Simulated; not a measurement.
# HfSi: one candidate structure

Where does HfSi go from the start given, caesium chloride type (Pm-3m, No. 221)?

Computed with an electronic-structure code (DFT PBE, scalar-relativistic, plane waves, PAW, unless a step's input says otherwise).

## Step 1: The system as given

Symmetry: Pm-3m, No. 221, cubic system. Conventional cell: a = 3.253 Å, b = 3.253 Å, c = 3.253 Å, α = 90.00°, β = 90.00°, γ = 90.00°. Hf (site symmetry m-3m) is surrounded by 8 Si at 2.82 Å. Si (site symmetry m-3m) is surrounded by 8 Hf at 2.82 Å.

Coordinates:

```cif
data_structure
_symmetry_space_group_name_H-M 'Pm-3m'
_symmetry_Int_Tables_number 221
_cell_length_a 3.2528
_cell_length_b 3.2528
_cell_length_c 3.2528
_cell_angle_alpha 90.000
_cell_angle_beta 90.000
_cell_angle_gamma 90.000
_cell_volume 34.42
loop_
_atom_site_label
_atom_site_type_symbol
_atom_site_symmetry_multiplicity
_atom_site_Wyckoff_symbol
_atom_site_fract_x
_atom_site_fract_y
_atom_site_fract_z
_atom_site_occupancy
Hf1 Hf 1 a 0.00000 0.00000 0.00000 1
Si1 Si 1 b 0.50000 0.50000 0.50000 1
```

This is candidate A: caesium chloride type (Pm-3m, No. 221).

## Step 2: Quick check of gap, pressure and forces (candidate A)

Input file input.yaml:

```yaml
crystal:
  lattice:
    - [3.2528127347, 0.0, 0.0]
    - [0.0, 3.2528127347, 0.0]
    - [0.0, 0.0, 3.2528127347]
  atoms:
    - { symbol: Hf, position: [0.0, 0.0, 0.0] }
    - { symbol: Si, position: [0.5, 0.5, 0.5] }
basis:
  ecutwfc: 420
kpoints:
  mp_grid: { grid: [6, 6, 6] }
hamiltonian:
  xc: pbe
scf:
  occupations: { method: gaussian, width: 0.1 }
  lower_state_search: "off"
output:
  forces: true
  stress: true
  eigenvalues: true
```

On the command line:

```sh
$ dft run input.yaml --threads 1 --pin off --max-ram 2560MiB --backend cpu --events-out ev --progress --plain --runs-dir out
```

Standard output:

```text
[... 31 lines left out ...]
SCF 1 converged in 6 iterations: F = -16357.697049 eV  dr2 = 5.91e-9
SCF converged after 6 iterations
Free energy (F): -16357.697049 eV
Harris-Foulkes:  -16357.697049 eV  (|F-HF|=2.58e-9)
Internal energy: -16357.685744 eV  (E = F + TS)
E sigma→0 (E₀):  -16357.691397 eV
Entropy (-TS):   -0.011305 eV (-5.652 meV/atom)
Fermi energy:    17.406416 eV
--- Per-component energies (eV) ---
  E_band       = 20.665779
  E_kinetic    = 467.545771
  E_local      = -5855.627134  (includes V_loc(G=0)·N_el)
  E_nonlocal   = -1218.455061
  E_hartree    = 2761.080810
  E_xc         = -356.993744
  E_vxc        = -315.354421  (∫ρ·V_xc dr)
  E_paw        = -7440.193159  (= ΣΔE_a)
  E_vpaw       = 1420.390954  (= ΣTr[D̂ρ^β])
  E_aug_tail   = 0.000005  (compensation charges beyond the density's cutoff)
  E_ewald      = -4715.043231
  E_smearing   = -0.011305  (= −TS)
  E_closure    = 0.000000  (closes the sum)
  Σ components = -16357.697049   (vs F -16357.697049, Δ=0.00e0)
--- Forces (eV/Å), atoms counted from 1 ---
  atom   1  Hf    -0.00000000     0.00000000    -0.00000000
  atom   2  Si    -0.00000000     0.00000000     0.00000000
  max |Σ_I F_I| component: 1.23e-30 eV/Å
--- Stress (GPa, compression-positive) ---
        3.834964       0.000000       0.000000
        0.000000       3.834964       0.000000
        0.000000       0.000000       3.834964
  P = ⅓ Tr σ = 3.8350 GPa (38.350 kbar)
--- Band table (eV; the first three rows and the last of 20) ---
  k-point 0: bands = ["-44.3215", "-12.8892", "-12.8892", "-12.8892", "5.7034", "5.7034", "5.7034", "5.7079", "5.7239", "5.7239", "5.7239", "6.0910", "15.4670", "15.4670", "19.3776", "19.3776", "19.3776", "21.1793", "21.1793"]
  k-point 1: bands = ["-44.3177", "-12.9860", "-12.8805", "-12.8805", "5.6996", "5.7059", "5.7064", "5.7064", "5.7119", "5.7279", "5.7279", "6.5666", "14.7929", "15.7301", "18.3933", "18.3933", "19.1576", "21.3274", "22.3234"]
  k-point 2: bands = ["-44.3101", "-13.1744", "-12.8629", "-12.8629", "5.6907", "5.6922", "5.7018", "5.7105", "5.7105", "5.7383", "5.7383", "7.8727", "12.5885", "16.3787", "17.2979", "17.2979", "20.8729", "21.6533", "23.6581"]
  k-point 19: bands = ["-44.2769", "-13.1579", "-13.1579", "-13.1579", "5.6540", "5.7130", "5.7130", "5.7130", "5.7286", "5.7286", "5.7286", "12.6839", "12.6839", "12.6839", "13.0217", "20.8150", "20.8150", "20.8150", "23.7499"]
```

Wall time 1.1 s (1 thread of Arm Neoverse V2, shared host); peak memory 0.28 GiB.

Read-out: pressure 3.8 GPa, largest force 0.00 eV/Å, gap on this mesh none (metal). The gap decides the next run's mesh: 18×18×18 points.

## Step 3: Full relaxation (candidate A)

Changes to input.yaml since step 2:

```diff
@@ -11,3 +11,3 @@
 kpoints:
-  mp_grid: { grid: [6, 6, 6] }
+  mp_grid: { grid: [18, 18, 18] }
 hamiltonian:
@@ -16,3 +16,2 @@
   occupations: { method: gaussian, width: 0.1 }
-  lower_state_search: "off"
 output:
@@ -21 +20,6 @@
   eigenvalues: true
+relax:
+  adjacent_minimum: "off"
+  f_tol: 0.01
+  max_steps: 80
+  cell: { stress_tol: 0.05 }
```

On the command line:

```sh
$ dft run input.yaml --threads 1 --pin off --max-ram 2560MiB --backend cpu --events-out ev --progress --plain --runs-dir out
```

Standard output:

```text
Warning: RAYON_NUM_THREADS=1 ignored (pool sized by the plan → 1); use --threads N
Engine: dft, aarch64-unknown-linux-gnu
Pseudopotentials: kind: paw
Pseudopotential: Hf, paw, valence charge 26, recommended cutoff 420 eV (normal), Hf.paw
Pseudopotential: Si, paw, valence charge 4, recommended cutoff 420 eV (normal), Si.paw
Functional definition: PBE
  parameter kappa = 0.804
  parameter beta = 0.06672455060314922
  exchange = pbe_x(kappa = kappa, mu = beta*pi^2/3)
  correlation = pbe_c(beta = beta)
Crystal: 2 atoms, lattice volume = 34.417 Å³
Basis set: ecut = 420 eV, 691 PW (Γ), exchange–correlation on 48×48×48 points (8 copies of the dense FFT grid, shifted against one another)
Bands: 19, of which v1, the nominal top of the filled ones, is band 15 counted from 1 (14 counted from 0)
Symmetry: 48 space group operations
Space group: Pm-3m (ITA 221), of the structure as read, at distance tolerance 3.3e-5 Å
k-points: 220 of 5832
Non-local potential: Hf, projectors of the file, l = 0: 3, l = 1: 2, l = 2: 2, l = 3: 3
Non-local potential: Si, projectors of the file, l = 0: 2, l = 1: 2, l = 2: 2
PAW form: soft (Blöchl's): semilocal exchange-correlation on the pseudo side does not see the compensation charge
PAW one-centre angular grid: Hf, 590 points (default); XC on 64 Gauss nodes
PAW one-centre angular grid: Si, 110 points (default); XC on 64 Gauss nodes
Initial density: superposition of atomic densities (neutral atoms: chi_scale 0, normalization atom), corrected by the library's trained network
Initial wavefunctions: pseudopotential atomic-orbital guess
Functional: x = pbe(κ = 0.804, μ = 0.2195149727645171), c = pbe(β = 0.06672455060314922)
SCF iter   1: F=—  HF=-16357.652198 eV  |F-HF|=—  |Δ(HF+E_count)|=         —  Δρ=3.18e-3  dr2=2.98e-3  ethr=1.77e-3  ⟨swp⟩=4.9  Hψ=18012  notcnv=0
preconditioner: auto → none  [metal: Δε(μ)=0.008 eV  Ē_g=16.579 eV  σ=0.100 eV  W_gap=0.05  n_scr=6 (ndim 8)  ℏωp=33.5 eV  f_vac=0.000  D(μ)=2.37/eV (n_scr^D=26)  sad-step TF]
SCF iter   2: F=—  HF=-16357.652525 eV  |F-HF|=—  |Δ(HF+E_count)|=   3.27e-4  Δρ=1.73e-3  dr2=8.19e-4  ethr=9.94e-6  ⟨swp⟩=2.0  Hψ=6489  notcnv=0
SCF iter   3: F=—  HF=-16357.652689 eV  |F-HF|=—  |Δ(HF+E_count)|=   1.65e-4  Δρ=1.78e-4  dr2=1.28e-5  ethr=2.73e-6  ⟨swp⟩=2.4  Hψ=6564  notcnv=0
SCF iter   4: F=—  HF=-16357.652661 eV  |F-HF|=—  |Δ(HF+E_count)|=   2.88e-5  Δρ=1.02e-4  dr2=1.83e-6  ethr=4.28e-8  ⟨swp⟩=2.0  Hψ=7520  notcnv=0
SCF iter   5: F=—  HF=-16357.652662 eV  |F-HF|=—  |Δ(HF+E_count)|=   1.51e-6  Δρ=4.66e-5  dr2=8.29e-7  ethr=6.10e-9  ⟨swp⟩=2.0  Hψ=7499  notcnv=0
SCF iter   6: F=-16357.652662 eV  HF=-16357.652662 eV  |F-HF|=9.80e-10  |Δ(HF+E_count)|=   4.59e-7  Δρ=3.29e-6  dr2=2.66e-9  ethr=3.33e-10  ⟨swp⟩=3.3  Hψ=19072  notcnv=0
SCF 1 converged in 6 iterations: F = -16357.652662 eV  dr2 = 2.66e-9
relax step   1: F+E_penalty+E_count = -16357.65266175 eV  Δ(F+E_penalty+E_count) = +0.000e0 eV  max|allowed force component| = 7.642e-31 eV/Å  Δτ_max = 0.0000 Å  P = +4.156 GPa  Ω = 34.417 Å³  (6 SCF iters, dr2 threshold 1.00e-7 eV, accepted)
Crystal: 2 atoms, lattice volume = 37.027 Å³
Basis set: ecut = 420 eV, 739 PW (Γ), exchange–correlation on 48×48×48 points (8 copies of the dense FFT grid, shifted against one another)
Initial density: handed on by an earlier stage of this run
Initial wavefunctions: those handed on with the density
iter 1 solved again at ethr=2.40e-5 eV; its pass at ethr=3.10e-3 eV (dr2=7.20e-3 eV) is discarded
SCF iter   1: F=—  HF=-16357.644978 eV  |F-HF|=—  |Δ(HF+E_count)|=         —  Δρ=3.52e-3  dr2=7.21e-3  ethr=2.40e-5  ⟨swp⟩=1.9  Hψ=25112  notcnv=0
preconditioner: auto → none  [metal: Δε(μ)=0.010 eV  Ē_g=16.478 eV  σ=0.100 eV  W_gap=0.06  n_scr=6 (ndim 8)  ℏωp=32.3 eV  f_vac=0.000  D(μ)=2.55/eV (n_scr^D=26)]
SCF iter   2: F=—  HF=-16357.642909 eV  |F-HF|=—  |Δ(HF+E_count)|=   2.07e-3  Δρ=1.05e-3  dr2=6.28e-4  ethr=2.40e-5  ⟨swp⟩=2.4  Hψ=6232  notcnv=0
SCF iter   3: F=—  HF=-16357.642720 eV  |F-HF|=—  |Δ(HF+E_count)|=   1.90e-4  Δρ=3.27e-4  dr2=1.56e-5  ethr=2.09e-6  ⟨swp⟩=2.0  Hψ=6728  notcnv=0
SCF iter   4: F=—  HF=-16357.642701 eV  |F-HF|=—  |Δ(HF+E_count)|=   1.91e-5  Δρ=1.50e-4  dr2=4.50e-6  ethr=5.20e-8  ⟨swp⟩=2.0  Hψ=7530  notcnv=0
SCF iter   5: F=—  HF=-16357.642702 eV  |F-HF|=—  |Δ(HF+E_count)|=   1.84e-6  Δρ=1.48e-5  dr2=1.14e-7  ethr=1.50e-8  ⟨swp⟩=2.0  Hψ=7488  notcnv=0
SCF iter   6: F=-16357.642702 eV  HF=-16357.642702 eV  |F-HF|=9.89e-9  |Δ(HF+E_count)|=   1.67e-7  Δρ=2.69e-6  dr2=1.00e-9  ethr=3.81e-10  ⟨swp⟩=5.6  Hψ=18957  notcnv=0
SCF 2 converged in 6 iterations: F = -16357.642702 eV  dr2 = 1.00e-9
relax step   2: F+E_penalty+E_count = -16357.64270225 eV  Δ(F+E_penalty+E_count) = +9.960e-3 eV  max|allowed force component| = 6.903e-31 eV/Å  Δτ_max = 0.0000 Å  P = -4.752 GPa  Ω = 37.027 Å³  energy of the carried Pulay correction = -6.212e-4 eV  (6 SCF iters, dr2 threshold 2.00e-7 eV, rejected (line search))
Crystal: 2 atoms, lattice volume = 35.587 Å³
iter 1 solved again at ethr=6.02e-6 eV; its pass at ethr=3.10e-3 eV (dr2=1.80e-3 eV) is discarded
SCF iter   1: F=—  HF=-16357.666784 eV  |F-HF|=—  |Δ(HF+E_count)|=         —  Δρ=1.85e-3  dr2=1.81e-3  ethr=6.02e-6  ⟨swp⟩=1.5  Hψ=23405  notcnv=0
preconditioner: auto → none  [metal: Δε(μ)=0.002 eV  Ē_g=16.503 eV  σ=0.100 eV  W_gap=0.01  n_scr=6 (ndim 8)  ℏωp=32.9 eV  f_vac=0.000  D(μ)=2.49/eV (n_scr^D=26)]
SCF iter   2: F=—  HF=-16357.666240 eV  |F-HF|=—  |Δ(HF+E_count)|=   5.43e-4  Δρ=5.56e-4  dr2=1.61e-4  ethr=6.02e-6  ⟨swp⟩=2.3  Hψ=5743  notcnv=0
SCF iter   3: F=—  HF=-16357.666187 eV  |F-HF|=—  |Δ(HF+E_count)|=   5.34e-5  Δρ=1.60e-4  dr2=3.46e-6  ethr=5.36e-7  ⟨swp⟩=2.0  Hψ=6624  notcnv=0
SCF iter   4: F=—  HF=-16357.666183 eV  |F-HF|=—  |Δ(HF+E_count)|=   3.66e-6  Δρ=7.29e-5  dr2=1.08e-6  ethr=1.15e-8  ⟨swp⟩=2.0  Hψ=7518  notcnv=0
SCF iter   5: F=—  HF=-16357.666184 eV  |F-HF|=—  |Δ(HF+E_count)|=   2.47e-7  Δρ=1.00e-5  dr2=6.41e-8  ethr=3.61e-9  ⟨swp⟩=2.0  Hψ=7492  notcnv=0
SCF iter   6: F=—  HF=-16357.666184 eV  |F-HF|=—  |Δ(HF+E_count)|=   2.10e-8  Δρ=1.60e-6  dr2=2.21e-10  ethr=2.14e-10  ⟨swp⟩=2.0  Hψ=5189  notcnv=0
SCF iter   7: F=-16357.666184 eV  HF=-16357.666184 eV  |F-HF|=9.09e-12  |Δ(HF+E_count)|=  1.75e-10  Δρ=1.99e-7  dr2=1.13e-11  ethr=1.00e-12  ⟨swp⟩=6.3  Hψ=21471  notcnv=0
the search or the solves at the SCF's close seem to have found levels that the self-consistency loop had missed (the run counts 1). By its estimate they hold under 1e-12 electrons; where the run keeps them, the occupations were computed again with them
SCF 3 converged in 7 iterations: F = -16357.666184 eV  dr2 = 1.13e-11
relax step   3: F+E_penalty+E_count = -16357.66618356 eV  Δ(F+E_penalty+E_count) = -1.352e-2 eV  max|allowed force component| = 5.752e-32 eV/Å  Δτ_max = 0.0000 Å  P = -0.250 GPa  Ω = 35.587 Å³  energy of the carried Pulay correction = -2.843e-4 eV  (7 SCF iters, accepted)
Crystal: 2 atoms, lattice volume = 35.519 Å³
iter 1 solved again at ethr=1.70e-8 eV; its pass at ethr=3.10e-3 eV (dr2=5.11e-6 eV) is discarded
SCF iter   1: F=—  HF=-16357.666253 eV  |F-HF|=—  |Δ(HF+E_count)|=         —  Δρ=9.10e-5  dr2=4.35e-6  ethr=1.70e-8  ⟨swp⟩=2.0  Hψ=22449  notcnv=0
preconditioner: auto → none  [metal: Δε(μ)=0.004 eV  Ē_g=16.515 eV  σ=0.100 eV  W_gap=0.02  n_scr=6 (ndim 8)  ℏωp=33.0 eV  f_vac=0.000  D(μ)=2.49/eV (n_scr^D=26)]
SCF iter   2: F=—  HF=-16357.666256 eV  |F-HF|=—  |Δ(HF+E_count)|=   2.79e-6  Δρ=2.83e-5  dr2=4.40e-7  ethr=1.45e-8  ⟨swp⟩=2.2  Hψ=5674  notcnv=0
iter 3 did not close the SCF: its close was put off for the readings that it lacked (scf_convergence_deferred on its scf_iter line)
SCF iter   3: F=-16357.666256 eV  HF=-16357.666256 eV  |F-HF|=5.27e-8  |Δ(HF+E_count)|=   1.33e-7  Δρ=7.21e-6  dr2=7.79e-9  ethr=1.47e-9  ⟨swp⟩=2.0  Hψ=6625  notcnv=0
iter 4 did not close the SCF: its close was put off for the readings that it lacked (scf_convergence_deferred on its scf_iter line)
SCF iter   4: F=-16357.666256 eV  HF=-16357.666256 eV  |F-HF|=7.09e-10  |Δ(HF+E_count)|=   1.83e-8  Δρ=3.52e-6  dr2=2.65e-9  ethr=2.60e-11  ⟨swp⟩=2.0  Hψ=7561  notcnv=0
iter 5 did not close the SCF: its close was put off for the readings that it lacked (scf_convergence_deferred on its scf_iter line)
SCF iter   5: F=-16357.666256 eV  HF=-16357.666256 eV  |F-HF|=2.73e-11  |Δ(HF+E_count)|=   1.05e-9  Δρ=3.65e-7  dr2=4.67e-11  ethr=8.82e-12  ⟨swp⟩=2.0  Hψ=7488  notcnv=0
SCF iter   6: F=-16357.666256 eV  HF=-16357.666256 eV  |F-HF|=3.64e-12  |Δ(HF+E_count)|=  2.00e-11  Δρ=7.34e-8  dr2=6.69e-13  ethr=1.00e-12  ⟨swp⟩=1.3  Hψ=9308  notcnv=0
SCF 4 converged in 6 iterations: F = -16357.666256 eV  dr2 = 6.69e-13
relax step   4: F+E_penalty+E_count = -16357.66625587 eV  Δ(F+E_penalty+E_count) = -7.231e-5 eV  max|allowed force component| = 5.259e-31 eV/Å  Δτ_max = 0.0000 Å  P = -0.012 GPa  Ω = 35.519 Å³  energy of the carried Pulay correction = -2.679e-4 eV  (6 SCF iters, dr2 threshold 1.56e-7 eV, accepted)
Initial wavefunctions: pseudopotential atomic-orbital guess (no wavefunctions were taken with the density)
iter 1 solved again at ethr=3.63e-9 eV; its pass at ethr=3.10e-3 eV (dr2=1.09e-6 eV) is discarded
SCF iter   1: F=—  HF=-16357.666532 eV  |F-HF|=—  |Δ(HF+E_count)|=         —  Δρ=3.55e-5  dr2=5.99e-8  ethr=3.63e-9  ⟨swp⟩=4.0  Hψ=31730  notcnv=0
SCF iter   2: F=—  HF=-16357.666536 eV  |F-HF|=—  |Δ(HF+E_count)|=   3.99e-6  Δρ=2.24e-5  dr2=7.76e-8  ethr=2.00e-10  ⟨swp⟩=3.0  Hψ=8565  notcnv=0
SCF iter   3: F=—  HF=-16357.666536 eV  |F-HF|=—  |Δ(HF+E_count)|=   3.45e-9  Δρ=1.11e-5  dr2=7.45e-9  ethr=2.00e-10  ⟨swp⟩=2.0  Hψ=7485  notcnv=0
SCF iter   4: F=—  HF=-16357.666536 eV  |F-HF|=—  |Δ(HF+E_count)|=   1.72e-8  Δρ=2.66e-6  dr2=4.22e-10  ethr=2.48e-11  ⟨swp⟩=2.2  Hψ=6776  notcnv=0
iter 5 did not close the SCF: its close was put off for the readings that it lacked (scf_convergence_deferred on its scf_iter line)
SCF iter   5: F=-16357.666536 eV  HF=-16357.666536 eV  |F-HF|=7.28e-12  |Δ(HF+E_count)|=   1.27e-9  Δρ=2.06e-7  dr2=9.75e-12  ethr=1.41e-12  ⟨swp⟩=2.0  Hψ=5243  notcnv=0
SCF iter   6: F=-16357.666536 eV  HF=-16357.666536 eV  |F-HF|=0.00e0  |Δ(HF+E_count)|=  9.09e-12  Δρ=4.00e-8  dr2=4.33e-13  ethr=1.00e-12  ⟨swp⟩=4.1  Hψ=18752  notcnv=0
SCF 5 converged in 6 iterations: F = -16357.666536 eV  dr2 = 4.33e-13
relax step   5: F+E_penalty+E_count = -16357.66653557 eV  Δ(F+E_penalty+E_count) = -2.797e-4 eV  max|allowed force component| = 4.602e-31 eV/Å  Δτ_max = 0.0000 Å  P = -0.008 GPa  Ω = 35.519 Å³  stress off target by 7.85e-3 GPa  SCF on the basis re-selected at this cell (its energy is not comparable with the rows above)  (6 SCF iters)
basis re-selected at this cell: Δ(F+E_penalty+E_count) = -2.797e-4 eV, ΔP = +0.004 GPa vs the last step (what re-selecting the basis moved, of the pressure what is left beyond the Pulay correction that the steps carried, after the strain that the cell walked since its last selection, with what the two solves' SCF thresholds leave and, on support functions, any second-order correction that the steps lacked; it is no measure of the basis error at this ecutwfc). This SCF's stress stands 7.85e-3 GPa from its target on what of the cell is left free (relax.cell.stress_tol is 5.00e-2 GPa) and its largest allowed force component is 4.60e-31 eV/Å (relax.f_tol is 1.00e-2 eV/Å): within both
SCF converged after 6 iterations
Free energy (F): -16357.666536 eV
Harris-Foulkes:  -16357.666536 eV  (|F-HF|=0.00e0)
Internal energy: -16357.654094 eV  (E = F + TS)
E sigma→0 (E₀):  -16357.660315 eV
Entropy (-TS):   -0.012442 eV (-6.221 meV/atom)
Fermi energy:    16.785182 eV
--- Per-component energies (eV) ---
  E_band       = 0.575893
  E_kinetic    = 465.610991
  E_local      = -5932.238621  (includes V_loc(G=0)·N_el)
  E_nonlocal   = -1218.752916
  E_hartree    = 2789.510378
  E_xc         = -356.211854
  E_vxc        = -314.320437  (∫ρ·V_xc dr)
  E_paw        = -7439.790498  (= ΣΔE_a)
  E_vpaw       = 1421.256155  (= ΣTr[D̂ρ^β])
  E_aug_tail   = 0.000006  (compensation charges beyond the density's cutoff)
  E_ewald      = -4665.781579
  E_smearing   = -0.012442  (= −TS)
  E_closure    = -0.000000  (closes the sum)
  Σ components = -16357.666536   (vs F -16357.666536, Δ=0.00e0)
--- Forces (eV/Å), atoms counted from 1 ---
  atom   1  Hf    -0.00000000     0.00000000     0.00000000
  atom   2  Si     0.00000000    -0.00000000     0.00000000
  max |Σ_I F_I| component: 6.57e-31 eV/Å
--- Stress (GPa, compression-positive) ---
       -0.007849      -0.000000      -0.000000
       -0.000000      -0.007849      -0.000000
       -0.000000      -0.000000      -0.007849
  P = ⅓ Tr σ = -0.0078 GPa (-0.078 kbar)
--- Band table (eV; the first three rows and the last of 220) ---
  k-point 0: bands = ["-45.0478", "-13.6110", "-13.6110", "-13.6110", "4.9753", "4.9753", "4.9753", "4.9796", "4.9936", "4.9936", "4.9936", "5.6840", "14.9653", "14.9653", "18.6998", "18.6998", "18.6998", "20.4534", "20.4534"]
  k-point 1: bands = ["-45.0474", "-13.6214", "-13.6101", "-13.6101", "4.9749", "4.9756", "4.9756", "4.9794", "4.9923", "4.9940", "4.9940", "5.7360", "14.9088", "14.9943", "18.5363", "18.5363", "18.5983", "20.4699", "20.6334"]
  k-point 2: bands = ["-45.0463", "-13.6513", "-13.6074", "-13.6074", "4.9737", "4.9766", "4.9766", "4.9788", "4.9887", "4.9951", "4.9951", "5.8902", "14.6985", "15.0800", "18.1721", "18.1721", "18.4408", "20.5178", "21.0503"]
  k-point 219: bands = ["-45.0095", "-13.8516", "-13.8516", "-13.8516", "4.9327", "4.9833", "4.9833", "4.9833", "4.9979", "4.9979", "4.9979", "12.2423", "12.2423", "12.2423", "12.3686", "20.0900", "20.0900", "20.0900", "22.8904"]
--- Relaxed structure (4 steps of the walk, 3 accepted, 1 SCFs on fresh bases) ---
  F+E_penalty+E_count = -16357.66653557 eV   max|allowed force component| = 4.602e-31 eV/Å   (the final SCF, on the basis selected at the relaxed cell)
  cell:  # Å, volume = 35.5190 Å³
    - [3.287156161707429, -1.1234591342258874e-34, 0.0]
    - [-8.024708101613486e-36, 3.287156161707429, 0.0]
    - [9.62964972193618e-35, -6.419766481290786e-35, 3.287156161707429]
  atoms:
    - { symbol: Hf, position: [-1.8767125856120294e-48, -8.896033972661809e-49, 0.0] }
    - { symbol: Si, position: [0.49999999999999994, 0.49999999999999994, 0.49999999999999994] }
```

It took 42 s on 1 thread of Arm Neoverse V2, shared host; peak memory 0.42 GiB.

The steps of the relaxation:

| step | energy from step 1 (eV/cell) | largest force component (eV/Å) | pressure (GPa) | volume (Å³) |
| --- | --- | --- | --- | --- |
| 1 | 0.0000 | 0.0000 | 4.16 | 34.42 |
| 2 | 0.0100 | 0.0000 | -4.75 | 37.03 |
| 3 | -0.0135 | 0.0000 | -0.25 | 35.59 |
| 4 | -0.0136 | 0.0000 | -0.01 | 35.52 |
| 5 | -0.0139 | 0.0000 | -0.01 | 35.52 |

Step 1 is the start. Step 5 repeats the geometry before it on a plane-wave basis chosen anew for that cell, so its energy need not be comparable with the rows above. Step 2 was tried and not accepted.

|  | before | after | change |
| --- | --- | --- | --- |
| a (Å) | 3.253 | 3.287 | +1.1 % |
| b (Å) | 3.253 | 3.287 | +1.1 % |
| c (Å) | 3.253 | 3.287 | +1.1 % |
| volume (Å³/atom) | 17.21 | 17.76 | +3.2 % |
| shortest distance (Å) | 2.817 | 2.847 | +1.1 % |
| space group (0.01 Å) | Pm-3m | Pm-3m | same |

The run keeps the 48 symmetry operations of the start, so it could not have lowered the symmetry.

## Step 4: Results

Formation energies count from the elements, computed with the same settings in runs not shown here.

Rows marked E are candidates relaxed earlier by the same steps.

| candidate | start | space group at the end | atoms | volume (Å³/atom) | energy above the lowest (meV/atom) | gap on the mesh (eV) | formation energy (eV/atom) |
| --- | --- | --- | --- | --- | --- | --- | --- |
| E2 | AuCd (B19) type (Pmma, No. 51) | P4/mmm | 2 | 17.65 | 0.0 | 0.00 | -0.385 |
| A | caesium chloride type (Pm-3m, No. 221) | Pm-3m | 2 | 17.76 | 140.3 | 0.00 | -0.245 |
| E1 | zinc blende type (F-43m, No. 216) | F-43m | 2 | 27.80 | 894.2 | 0.10 | +0.509 |

In words: The lowest is E2, in P4/mmm; A follows 140 meV/atom higher. The ranking holds among these candidates alone. With -0.39 eV/atom the lowest lies under the elements, which doesn't yet make it stable against other compounds of them. The runs treat Hf without spin-orbit coupling.
